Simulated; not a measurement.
# ThMg2: finding the volume of zero pressure, part 2 of 2

The cell of ThMg2 is brought to zero pressure in steps from a wide start, first on a coarse mesh.

DFT PBEsol, scalar-relativistic, plane waves, PAW. The steps go on from the part before.

### 5 Coarse mesh, 25.12 Å³/atom

Input file input.yaml:

```yaml
crystal:
  lattice:
    - [0.0, 4.223812067, 4.223812067]
    - [4.223812067, 0.0, 4.223812067]
    - [4.223812067, 4.223812067, 0.0]
  atoms:
    - { symbol: Th, position: [0.75, 0.75, 0.75] }
    - { symbol: Th, position: [0.5, 0.5, 0.5] }
    - { symbol: Mg, position: [0.125, 0.125, 0.125] }
    - { symbol: Mg, position: [0.625, 0.125, 0.125] }
    - { symbol: Mg, position: [0.125, 0.625, 0.125] }
    - { symbol: Mg, position: [0.125, 0.125, 0.625] }
basis:
  ecutwfc: 420
kpoints:
  mp_grid: { grid: [4, 4, 4] }
hamiltonian:
  xc: pbesol
scf:
  occupations: { method: gaussian, width: 0.1 }
output:
  forces: true
  stress: true
  eigenvalues: true
```

Run with:

```bash
dft run input.yaml --threads 4 --pin off --max-ram 7168MiB --backend cpu --events-out ev --progress --plain --runs-dir out
```

Standard output:

```text
[... 32 lines left out ...]
SCF 1 converged in 6 iterations: F = -33760.293725 eV  dr2 = 4.09e-8
SCF converged after 6 iterations
Free energy (F): -33760.293725 eV
Harris-Foulkes:  -33760.293725 eV  (|F-HF|=1.70e-8)
Internal energy: -33760.278046 eV  (E = F + TS)
E sigma→0 (E₀):  -33760.285886 eV
Entropy (-TS):   -0.015679 eV (-2.613 meV/atom)
Fermi energy:    9.934716 eV
--- Per-component energies (eV) ---
  E_band       = -1365.205963
  E_kinetic    = 747.550952
  E_local      = -7104.445665  (includes V_loc(G=0)·N_el)
  E_nonlocal   = 700.897040
  E_hartree    = 2494.516158
  E_xc         = -885.071037
  E_vxc        = -502.437489  (∫ρ·V_xc dr)
  E_paw        = -24868.623397  (= ΣΔE_a)
  E_vpaw       = -195.806532  (= ΣTr[D̂ρ^β])
  E_aug_tail   = -0.000007  (compensation charges beyond the density's cutoff)
  E_ewald      = -4845.612196
  E_core_change = 0.510106  (= ΣΔE_core)
  E_smearing   = -0.015679  (= −TS)
  E_closure    = -0.000000  (closes the sum)
  Σ components = -33760.293725   (vs F -33760.293725, Δ=0.00e0)
--- Forces (eV/Å), atoms counted from 1 ---
  atom   1  Th     0.00000000    -0.00000000    -0.00000000
  atom   2  Th    -0.00000000     0.00000000     0.00000000
  atom   3  Mg     0.00000000    -0.00000000     0.00000000
  atom   4  Mg     0.00000000    -0.00000000     0.00000000
  atom   5  Mg     0.00000000    -0.00000000    -0.00000000
  atom   6  Mg     0.00000000    -0.00000000    -0.00000000
  max |Σ_I F_I| component: 1.85e-17 eV/Å
--- Stress (GPa, compression-positive) ---
       -0.015331      -0.000000       0.000000
        0.000000      -0.015331      -0.000000
       -0.000000       0.000000      -0.015331
  P = ⅓ Tr σ = -0.0153 GPa (-0.153 kbar)
--- Band table (eV; the first three rows and the last of 8) ---
  k-point 0: bands = ["-64.8654", "-64.8603", "-64.8603", "-64.8603", "-31.8740", "-31.8298", "-31.8298", "-31.8298", "-31.7986", "-31.7986", "-31.7895", "-31.7895", "-31.7895", "-31.7788", "-31.7788", "-31.7788", "-29.8674", "-29.7570", "-7.9013", "-7.9013", "-7.9013", "-7.3907", "-7.3907", "-7.3907", "3.6856", "8.4486", "8.4486", "8.7928", "8.7928", "8.7928", "8.8978", "9.2984", "9.2984", "9.2984", "10.5361", "11.4542", "11.4542", "11.4542"]
  k-point 1: bands = ["-64.8649", "-64.8608", "-64.8603", "-64.8603", "-31.8688", "-31.8320", "-31.8285", "-31.8285", "-31.7974", "-31.7974", "-31.7928", "-31.7897", "-31.7897", "-31.7811", "-31.7811", "-31.7787", "-29.8557", "-29.7686", "-7.9349", "-7.9349", "-7.9097", "-7.3941", "-7.3542", "-7.3542", "4.2312", "7.2381", "7.9714", "7.9714", "8.4075", "9.2707", "9.2707", "9.7649", "9.7649", "10.4070", "11.1167", "11.1917", "11.1917", "11.3490"]
  k-point 2: bands = ["-64.8641", "-64.8616", "-64.8603", "-64.8603", "-31.8621", "-31.8355", "-31.8271", "-31.8271", "-31.7962", "-31.7953", "-31.7953", "-31.7905", "-31.7905", "-31.7839", "-31.7839", "-31.7787", "-29.8395", "-29.7848", "-7.9647", "-7.9647", "-7.9231", "-7.3914", "-7.3216", "-7.3216", "5.4794", "5.6312", "7.8271", "7.8271", "8.6802", "9.2044", "9.2044", "9.3695", "10.5990", "10.5990", "11.1041", "11.1041", "11.3418", "11.5034"]
  k-point 7: bands = ["-64.8628", "-64.8628", "-64.8603", "-64.8603", "-31.8494", "-31.8494", "-31.8244", "-31.8244", "-31.7972", "-31.7972", "-31.7922", "-31.7922", "-31.7867", "-31.7867", "-31.7832", "-31.7832", "-29.8121", "-29.8121", "-8.0349", "-8.0349", "-7.6568", "-7.6568", "-7.2531", "-7.2531", "5.8890", "5.8890", "7.4359", "7.4359", "8.7761", "8.7761", "10.0967", "10.0967", "10.4245", "10.4245", "10.8873", "10.8873", "10.9352", "10.9352"]
```

Run time: 1.9 s. Hardware: 4 threads of Arm Neoverse N1, shared host; peak memory 0.49 GiB.

### 6 Fine mesh, 25.12 Å³/atom

input.yaml, as its differences from that of step 5:

```diff
@@ -15,3 +15,3 @@
 kpoints:
-  mp_grid: { grid: [4, 4, 4] }
+  mp_grid: { grid: [8, 8, 8] }
 hamiltonian:
@@ -24 +24,7 @@
   eigenvalues: true
+checkpoint:
+  read: start.run
+  write: ck
+  compress: false
+  write_wavefunctions: false
+  write_every: 100000
```

Run with:

```bash
dft run input.yaml --threads 4 --pin off --max-ram 7168MiB --backend cpu --events-out ev --progress --plain --runs-dir out
```

Standard output:

```text
[... 32 lines left out ...]
SCF 1 converged in 5 iterations: F = -33760.239825 eV  dr2 = 7.94e-9
SCF converged after 5 iterations
Free energy (F): -33760.239825 eV
Harris-Foulkes:  -33760.239825 eV  (|F-HF|=6.75e-9)
Internal energy: -33760.210905 eV  (E = F + TS)
E sigma→0 (E₀):  -33760.225365 eV
Entropy (-TS):   -0.028920 eV (-4.820 meV/atom)
Fermi energy:    10.006959 eV
--- Per-component energies (eV) ---
  E_band       = -1364.937629
  E_kinetic    = 747.693742
  E_local      = -7104.941631  (includes V_loc(G=0)·N_el)
  E_nonlocal   = 701.186534
  E_hartree    = 2494.739268
  E_xc         = -885.054915
  E_vxc        = -502.402829  (∫ρ·V_xc dr)
  E_paw        = -24868.731807  (= ΣΔE_a)
  E_vpaw       = -195.947628  (= ΣTr[D̂ρ^β])
  E_aug_tail   = -0.000007  (compensation charges beyond the density's cutoff)
  E_ewald      = -4845.612196
  E_core_change = 0.510106  (= ΣΔE_core)
  E_smearing   = -0.028920  (= −TS)
  E_closure    = 0.000000  (closes the sum)
  Σ components = -33760.239825   (vs F -33760.239825, Δ=0.00e0)
--- Forces (eV/Å), atoms counted from 1 ---
  atom   1  Th     0.00000000     0.00000000    -0.00000000
  atom   2  Th    -0.00000000     0.00000000    -0.00000000
  atom   3  Mg     0.00000000    -0.00000000    -0.00000000
  atom   4  Mg     0.00000000    -0.00000000     0.00000000
  atom   5  Mg     0.00000000     0.00000000    -0.00000000
  atom   6  Mg     0.00000000    -0.00000000    -0.00000000
  max |Σ_I F_I| component: 3.70e-17 eV/Å
--- Stress (GPa, compression-positive) ---
        0.241234      -0.000000       0.000000
        0.000000       0.241234      -0.000000
        0.000000       0.000000       0.241234
  P = ⅓ Tr σ = 0.2412 GPa (2.412 kbar)
--- Band table (eV; the first three rows and the last of 29) ---
  k-point 0: bands = ["-64.8588", "-64.8537", "-64.8537", "-64.8537", "-31.8650", "-31.8216", "-31.8216", "-31.8216", "-31.7932", "-31.7932", "-31.7834", "-31.7834", "-31.7834", "-31.7734", "-31.7734", "-31.7734", "-29.8659", "-29.7554", "-7.9024", "-7.9024", "-7.9024", "-7.3917", "-7.3917", "-7.3917", "3.6874", "8.4450", "8.4450", "8.7914", "8.7914", "8.7914", "8.9086", "9.2975", "9.2975", "9.2975", "10.5397", "11.4559", "11.4559", "11.4559", "11.5116"]
  k-point 1: bands = ["-64.8587", "-64.8538", "-64.8537", "-64.8537", "-31.8636", "-31.8221", "-31.8212", "-31.8212", "-31.7929", "-31.7929", "-31.7845", "-31.7835", "-31.7835", "-31.7740", "-31.7740", "-31.7734", "-29.8627", "-29.7586", "-7.9128", "-7.9128", "-7.9043", "-7.3934", "-7.3805", "-7.3805", "3.8301", "8.0827", "8.1979", "8.1979", "8.8248", "9.1600", "9.1600", "9.3061", "9.3061", "9.6950", "10.8882", "11.3255", "11.3255", "11.4628", "11.4905"]
  k-point 2: bands = ["-64.8583", "-64.8542", "-64.8537", "-64.8537", "-31.8598", "-31.8234", "-31.8201", "-31.8201", "-31.7920", "-31.7920", "-31.7870", "-31.7838", "-31.7838", "-31.7757", "-31.7757", "-31.7734", "-29.8542", "-29.7671", "-7.9360", "-7.9360", "-7.9108", "-7.3951", "-7.3552", "-7.3552", "4.2334", "7.2416", "7.9693", "7.9693", "8.4093", "9.2694", "9.2694", "9.7621", "9.7621", "10.4096", "11.1188", "11.1926", "11.1926", "11.3504", "11.4800"]
  k-point 28: bands = ["-64.8563", "-64.8563", "-64.8537", "-64.8537", "-31.8405", "-31.8405", "-31.8157", "-31.8157", "-31.7917", "-31.7917", "-31.7868", "-31.7868", "-31.7812", "-31.7812", "-31.7778", "-31.7778", "-29.8106", "-29.8106", "-8.0361", "-8.0361", "-7.6578", "-7.6578", "-7.2541", "-7.2541", "5.8933", "5.8933", "7.4341", "7.4341", "8.7738", "8.7738", "10.0962", "10.0962", "10.4228", "10.4228", "10.8872", "10.8872", "10.9354", "10.9354", "11.6707"]
```

Wall time 5.3 s (4 threads of Arm Neoverse N1, shared host); peak memory 0.56 GiB.

start.run is the saved state of the run that this one goes on from.

### 7 Fine mesh, 25.22 Å³/atom

input.yaml, as its differences from that of step 6:

```diff
@@ -2,5 +2,5 @@
   lattice:
-    - [0.0, 4.223812067, 4.223812067]
-    - [4.223812067, 0.0, 4.223812067]
-    - [4.223812067, 4.223812067, 0.0]
+    - [0.0, 4.2294363241, 4.2294363241]
+    - [4.2294363241, 0.0, 4.2294363241]
+    - [4.2294363241, 4.2294363241, 0.0]
   atoms:
@@ -24,7 +24,5 @@
   eigenvalues: true
-checkpoint:
-  read: start.run
-  write: ck
-  compress: false
-  write_wavefunctions: false
-  write_every: 100000
+  write_density: true
+  write_potential: true
+  elf: true
+  volumetric_format: npy
```

Run with:

```bash
dft run input.yaml --threads 4 --pin off --max-ram 7168MiB --backend cpu --events-out ev --progress --plain --runs-dir out
```

Standard output:

```text
Warning: RAYON_NUM_THREADS=4 ignored (pool sized by the plan → 4); use --threads N
[... 7 set-up lines as earlier in the session ...]
Crystal: 6 atoms, lattice volume = 151.313 Å³
Basis set: ecut = 420 eV, 2891 PW (Γ), exchange–correlation on 80×80×80 points (8 copies of the dense FFT grid, shifted against one another)
Bands: 39, of which v1, the nominal top of the filled ones, is band 32 counted from 1 (31 counted from 0)
[... 1 set-up line as earlier in the session ...]
Space group: Fd-3m (ITA 227), of the structure as read, at distance tolerance 5.3e-5 Å
k-points: 29 of 512
[... 10 set-up lines as earlier in the session ...]
SCF iter   1: F=—  HF=-33760.246147 eV  |F-HF|=—  |Δ(HF+E_count)|=         —  Δρ=2.86e-3  dr2=1.71e-2  ethr=1.77e-3  ⟨swp⟩=9.3  Hψ=5109  notcnv=0
preconditioner: auto → Kerker (q_TF=auto, 2.364 Å⁻¹)  [metal: Δε(μ)=0.002 eV  Ē_g=2.923 eV  σ=0.100 eV  W_gap=0.01  n_scr=26 (ndim 8)  ℏωp=12.1 eV  f_vac=0.000  D(μ)=5.92/eV (n_scr^D=58)]
SCF iter   2: F=—  HF=-33760.241473 eV  |F-HF|=—  |Δ(HF+E_count)|=   4.67e-3  Δρ=1.42e-3  dr2=5.25e-3  ethr=2.67e-5  ⟨swp⟩=2.8  Hψ=2394  notcnv=0  defer=1
SCF iter   3: F=—  HF=-33760.240434 eV  |F-HF|=—  |Δ(HF+E_count)|=   1.04e-3  Δρ=4.13e-4  dr2=4.64e-4  ethr=8.21e-6  ⟨swp⟩=2.0  Hψ=1357  notcnv=0  defer=1
SCF iter   4: F=—  HF=-33760.240334 eV  |F-HF|=—  |Δ(HF+E_count)|=   1.00e-4  Δρ=7.72e-5  dr2=8.85e-6  ethr=7.25e-7  ⟨swp⟩=2.0  Hψ=1348  notcnv=0  defer=1
SCF iter   5: F=—  HF=-33760.240336 eV  |F-HF|=—  |Δ(HF+E_count)|=   1.91e-6  Δρ=2.26e-5  dr2=3.63e-7  ethr=1.38e-8  ⟨swp⟩=2.2  Hψ=1974  notcnv=0  defer=1
SCF iter   6: F=-33760.240336 eV  HF=-33760.240336 eV  |F-HF|=8.00e-9  |Δ(HF+E_count)|=   1.87e-7  Δρ=3.28e-6  dr2=1.95e-8  ethr=1.56e-10  ⟨swp⟩=17.3  Hψ=9045  notcnv=0
SCF 1 converged in 6 iterations: F = -33760.240336 eV  dr2 = 1.95e-8
SCF converged after 6 iterations
Free energy (F): -33760.240336 eV
Harris-Foulkes:  -33760.240336 eV  (|F-HF|=8.00e-9)
Internal energy: -33760.211214 eV  (E = F + TS)
E sigma→0 (E₀):  -33760.225775 eV
Entropy (-TS):   -0.029121 eV (-4.854 meV/atom)
Fermi energy:    9.958168 eV
--- Per-component energies (eV) ---
  E_band       = -1368.310793
  E_kinetic    = 747.373499
  E_local      = -7114.214572  (includes V_loc(G=0)·N_el)
  E_nonlocal   = 701.136004
  E_hartree    = 2497.809504
  E_xc         = -884.894576
  E_vxc        = -502.186726  (∫ρ·V_xc dr)
  E_paw        = -24868.762619  (= ΣΔE_a)
  E_vpaw       = -196.040824  (= ΣTr[D̂ρ^β])
  E_aug_tail   = -0.000006  (compensation charges beyond the density's cutoff)
  E_ewald      = -4839.168555
  E_core_change = 0.510106  (= ΣΔE_core)
  E_smearing   = -0.029121  (= −TS)
  E_closure    = 0.000000  (closes the sum)
  Σ components = -33760.240336   (vs F -33760.240336, Δ=0.00e0)
--- Forces (eV/Å), atoms counted from 1 ---
  atom   1  Th     0.00000000     0.00000000     0.00000000
  atom   2  Th     0.00000000     0.00000000     0.00000000
  atom   3  Mg     0.00000000    -0.00000000     0.00000000
  atom   4  Mg     0.00000000    -0.00000000    -0.00000000
  atom   5  Mg     0.00000000    -0.00000000    -0.00000000
  atom   6  Mg     0.00000000    -0.00000000     0.00000000
  max |Σ_I F_I| component: 9.25e-17 eV/Å
--- Stress (GPa, compression-positive) ---
        0.030424       0.000000       0.000000
        0.000000       0.030424       0.000000
        0.000000       0.000000       0.030424
  P = ⅓ Tr σ = 0.0304 GPa (0.304 kbar)
--- Band table (eV; the first three rows and the last of 29) ---
  k-point 0: bands = ["-64.9138", "-64.9087", "-64.9087", "-64.9087", "-31.9193", "-31.8764", "-31.8764", "-31.8764", "-31.8481", "-31.8481", "-31.8385", "-31.8385", "-31.8385", "-31.8285", "-31.8285", "-31.8285", "-29.9245", "-29.8159", "-7.9554", "-7.9554", "-7.9554", "-7.4504", "-7.4504", "-7.4504", "3.6519", "8.4049", "8.4049", "8.7462", "8.7462", "8.7462", "8.8636", "9.2487", "9.2487", "9.2487", "10.4860", "11.4020", "11.4020", "11.4020", "11.4549"]
  k-point 1: bands = ["-64.9136", "-64.9088", "-64.9087", "-64.9087", "-31.9179", "-31.8769", "-31.8760", "-31.8760", "-31.8478", "-31.8478", "-31.8395", "-31.8386", "-31.8386", "-31.8291", "-31.8291", "-31.8285", "-29.9214", "-29.8190", "-7.9656", "-7.9656", "-7.9573", "-7.4521", "-7.4394", "-7.4394", "3.7938", "8.0384", "8.1574", "8.1574", "8.7781", "9.1137", "9.1137", "9.2585", "9.2585", "9.6477", "10.8341", "11.2720", "11.2720", "11.4089", "11.4336"]
  k-point 2: bands = ["-64.9132", "-64.9092", "-64.9087", "-64.9087", "-31.9141", "-31.8783", "-31.8750", "-31.8750", "-31.8468", "-31.8468", "-31.8420", "-31.8389", "-31.8389", "-31.8308", "-31.8308", "-31.8285", "-29.9130", "-29.8273", "-7.9886", "-7.9886", "-7.9636", "-7.4539", "-7.4144", "-7.4144", "4.1954", "7.1976", "7.9286", "7.9286", "8.3652", "9.2229", "9.2229", "9.7137", "9.7137", "10.3578", "11.0652", "11.1403", "11.1403", "11.2952", "11.4259"]
  k-point 28: bands = ["-64.9112", "-64.9112", "-64.9087", "-64.9087", "-31.8951", "-31.8951", "-31.8707", "-31.8707", "-31.8466", "-31.8466", "-31.8418", "-31.8418", "-31.8362", "-31.8362", "-31.8328", "-31.8328", "-29.8701", "-29.8701", "-8.0873", "-8.0873", "-7.7135", "-7.7135", "-7.3147", "-7.3147", "5.8533", "5.8533", "7.3856", "7.3856", "8.7309", "8.7309", "10.0498", "10.0498", "10.3702", "10.3702", "10.8358", "10.8358", "10.8853", "10.8853", "11.6156"]
```

It took 6.9 s on 4 threads of Arm Neoverse N1, shared host; peak memory 0.56 GiB.

### 8 Pressure against volume

```
 mesh  volume (Å³/atom)  pressure (GPa)  gap on the mesh
4×4×4            27.537           -4.13     none (metal)
4×4×4            26.780           -3.03     none (metal)
4×4×4            25.441           -0.67     none (metal)
4×4×4            25.118           -0.02     none (metal)
8×8×8            25.118            0.24     none (metal)
8×8×8            25.219            0.03     none (metal)
```

### 9 Results

The summary covers parts 1 to 2.

| quantity | value |
| --- | --- |
| relaxed cell (conventional) | a = 8.459 Å, b = 8.459 Å, c = 8.459 Å, α = 90.00°, β = 90.00°, γ = 90.00° |
| volume | 25.22 Å³/atom |
| pressure left | 0.03 GPa |
| gap on the mesh | none (metal) |

What this shows: 6 runs bring the pressure to 0.03 GPa, at 92 % of the first volume. The runs treat Th without spin-orbit coupling.
